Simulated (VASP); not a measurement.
## Be₂C in VASP 6.6.1, single-point calculation

INCAR

```
NBANDS = 11
ISMEAR = -5
NSW = 0
NELM = 82
IBRION = -1
LCHARG = .FALSE.
LWAVE = .FALSE.
ISIF = 2
ENCUT = 520
SIGMA = 0.3
LASPH = .TRUE.
METAGGA = RSCAN
LREAL = .FALSE.
PREC = Accurate
EDIFF = 1E-7
```

KPOINTS

```
KPOINTS created by Atomic Simulation Environment
0
Gamma
10 10 10
0 0 0
```

POSCAR

```
C  Be
 1.0000000000000000
     0.0000000000000000    2.1496832103000001    2.1608126524000002
     2.1496832103000001    0.0000000000000000    2.1608126524000002
     2.1496832103000001    2.1496832103000001    0.0000000000000000
 C   Be
   1   2
Cartesian
  0.0000000000000000  0.0000000000000000  0.0000000000000000
  1.0748416051500000  1.0748416051500000  1.0804063262000001
  3.2245248154500001  3.2245248154500001  3.2412189785999996
```

The recommended PBE PAW datasets give the neutral cell 8 valence electrons.

Command

```
mpirun -np 1 vasp_std
```

OSZICAR

```
N       E                     dE             d eps       ncg     rms          rms(c)
DAV:   1    -0.636237786498E+00   -0.63624E+00   -0.40398E+03  2260   0.682E+02
DAV:   2    -0.216631803772E+02   -0.21027E+02   -0.20302E+02  3025   0.125E+02
DAV:   3    -0.223223894231E+02   -0.65921E+00   -0.65610E+00  2962   0.168E+01
DAV:   4    -0.223257918474E+02   -0.34024E-02   -0.34019E-02  2620   0.137E+00
DAV:   5    -0.223258065679E+02   -0.14721E-04   -0.14720E-04  2844   0.817E-02    0.529E+00
DAV:   6    -0.201276173428E+02    0.21982E+01   -0.26911E+00  2472   0.818E+00    0.261E+00
DAV:   7    -0.201263239009E+02    0.12934E-02   -0.26490E-01  2909   0.323E+00    0.148E+00
DAV:   8    -0.201480940724E+02   -0.21770E-01   -0.24796E-02  2363   0.115E+00    0.192E-01
DAV:   9    -0.201481916672E+02   -0.97595E-04   -0.29862E-04  3039   0.140E-01    0.921E-02
DAV:  10    -0.201482477924E+02   -0.56125E-04   -0.61075E-05  2451   0.667E-02    0.193E-02
DAV:  11    -0.201482431462E+02    0.46462E-05   -0.56204E-06  2740   0.128E-02    0.189E-03
DAV:  12    -0.201482426335E+02    0.51265E-06   -0.25607E-07  2446   0.421E-03    0.744E-04
DAV:  13    -0.201482426204E+02    0.13166E-07   -0.21816E-08  1242   0.872E-04
   1 F= -.20148243E+02 E0= -.20148243E+02  d E =0.000000E+00
```

Standard output (part)

```
POSCAR found type information on POSCAR C Be
 POSCAR found :  2 types and       3 ions
 LDA part: xc-table for (None), standard interpolation
 POSCAR, INCAR and KPOINTS ok, starting setup
 WAVECAR not read
 entering main loop
```

From OUTCAR

```
k-points           NKPTS =    102   k-points in BZ     NKDIM =    102   number of bands    NBANDS=     11

   NELECT =       8.0000    total number of electrons

   dimension x,y,z NGX =    24 NGY =   24 NGZ =   24
   dimension x,y,z NGXF=    48 NGYF=   48 NGZF=   48

  energy-cutoff  :      520.00
  volume of cell :       19.97
      direct lattice vectors                 reciprocal lattice vectors
     0.000000000  2.149683210  2.160812652    -0.232592411  0.232592411  0.231394424
     2.149683210  0.000000000  2.160812652     0.232592411 -0.232592411  0.231394424
     2.149683210  2.149683210  0.000000000     0.232592411  0.232592411 -0.231394424

 k-points in reciprocal lattice and weights: KPOINTS created by Atomic Simulation Env
   0.00000000  0.00000000  0.00000000       0.001
   0.10000000  0.00000000  0.00000000       0.008
   0.20000000  0.00000000  0.00000000       0.008
   0.30000000  0.00000000  0.00000000       0.008
   0.40000000  0.00000000  0.00000000       0.008
   0.50000000  0.00000000  0.00000000       0.004
   0.10000000  0.10000000  0.00000000       0.002
   0.20000000  0.10000000  0.00000000       0.008
   ...

 E-fermi :   7.8588

 k-point     1 :       0.0000    0.0000    0.0000
  band No.  band energies     occupation
      1      -8.2309      2.00000
      2       7.7475      2.00000
      3       7.7926      2.00000
      4       7.7926      2.00000
      5      12.3886      0.00000
      6      12.3886      0.00000
      7      12.4697      0.00000
      8      15.3619      0.00000
      9      22.0774      0.00000
     10      22.2936      0.00000
     11      22.2936      0.00000

 k-point     2 :       0.1000    0.0000    0.0000
  band No.  band energies     occupation
      1      -8.0618      2.00000
      2       6.4025      2.00000
      3       7.4483      2.00000
      4       7.4813      2.00000
      5      12.8587      0.00000
      6      12.9013      0.00000
      7      13.2935      0.00000
      8      15.7658      0.00000
      9      20.8679      0.00000
     10      20.9921      0.00000
     11      22.6162      0.00000

 k-point     3 :       0.2000    0.0000    0.0000
  band No.  band energies     occupation
      1      -7.5620      2.00000
      2       3.9478      2.00000
      3       6.8321      2.00000
      4       6.8750      2.00000
      5      13.6638      0.00000
      6      13.6737      0.00000
      7      14.2788      0.00000
      8      16.8228      0.00000
      9      19.8647      0.00000
     10      19.9207      0.00000
     11      23.7146      0.00000

 k-point     4 :       0.3000    0.0000    0.0000
  band No.  band energies     occupation
      1      -6.7656      2.00000
      2       1.5288      2.00000
      3       6.2851      2.00000
      4       6.3399      2.00000
      5      13.7997      0.00000
      6      13.8416      0.00000
      7      14.9136      0.00000
      8      17.8211      0.00000
      9      20.5034      0.00000
     10      20.5356      0.00000
     11      25.0593      0.00000

 k-point     5 :       0.4000    0.0000    0.0000
  band No.  band energies     occupation
      1      -5.8058      2.00000
      2      -0.4596      2.00000
      3       5.9387      2.00000
      4       6.0028      2.00000
      5      13.4665      0.00000
      6      13.5301      0.00000
      7      15.3448      0.00000
      8      18.4427      0.00000
      9      22.3180      0.00000
     10      22.4062      0.00000
     11      26.0449      0.00000

 ...

  Total        0.2466607      0.2466607     -0.1428600      0.0000000      0.0000000     -0.0000000
  in kB       19.7885780     19.7885780    -11.4610675      0.0000000      0.0000000     -0.0000000
  external PRESSURE =       9.3720295 kB  Pullay stress =       0.0000000 kB

 POSITION                                       TOTAL-FORCE (eV/Angst)
 -----------------------------------------------------------------------------------
      0.00000      0.00000      0.00000        -0.000000      0.000000     -0.000000
      1.07484      1.07484      1.08041         0.000000      0.000000      0.000000
      3.22452      3.22452      3.24122        -0.000000     -0.000000      0.000000
 -----------------------------------------------------------------------------------
    total drift:                               -0.000000      0.000000      0.000000

  FREE ENERGIE OF THE ION-ELECTRON SYSTEM (eV)
  ---------------------------------------------------
  free  energy   TOTEN  =       -20.1482426204 eV

  energy  without entropy=      -20.1482426204  energy(sigma->0) =      -20.14824262
```

It converged. Results: gap between bands v and c on the k mesh 1.50 eV; least direct gap on the k mesh 4.60 eV; pressure 0.9 GPa. Band v is the last that the valence electrons fill when counted band by band, and c is the next.

On sound settings PBE gives a gap of 1.13 eV on its mesh and a pressure of 3.5 GPa for the intended cell.

The run took about 42 s on one core of a shared host (Intel Xeon Platinum 8488C) and held 0.15 GiB at most.
